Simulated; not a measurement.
# What DFT gives for MgCuSiSb

```
Sb Mg Cu Si
1.0
     0.05715    3.39986    3.44281
     3.27172    0.10266    3.39731
     3.30191    3.38454    0.07248
Sb Mg Cu Si
1 1 1 1
Direct
  0.00883 0.98164 0.01705
  0.49355 0.51965 0.49528
  0.26562 0.22906 0.24579
  0.67206 0.78884 0.77010
```

Level: r2SCAN, no spin polarisation; 500 eV; 5×5×5 Γ-centred mesh; gaussian occupations (width 0.0182 eV); the program, fixed geometry.

(1) Is the cell too large or too small?

(2) Which element gives electrons and which takes them?

(3) Metal or insulator?

(4) Which atom feels the largest force, and which way?

Origin: a cell with a point defect, so it need not be a known compound. Caveats: the k mesh is coarse if the cell is a metal.

Answers

(1) The pressure is 3.6 GPa (compression positive), so with the atoms held at these fractions the cell would first expand; the forces are large, so a full relaxation may end otherwise. The principal stresses -0.3, 1.8, 9.3 GPa differ, so its shape would change too.

(2) Bader charges in e: Mg +1.56, Cu -0.38, Si -0.86, Sb -0.32. In the mean Mg gives up most and Si takes most.

(3) It is a metal, with about 1.2 states/eV a cell as the mean within 0.25 eV of the Fermi level, mostly Si p (35 %) and Sb p (22 %).

(4) The largest is on Si4: 0.81 eV/Å, components (0.13, 0.25, 0.76). It makes 132° with the line to a nearest neighbour, Sb1 at 2.56 Å.

Time and hardware: the run behind this (4 atoms in its input) took 25 s on 2 threads (processor not recorded). The program was a development build.
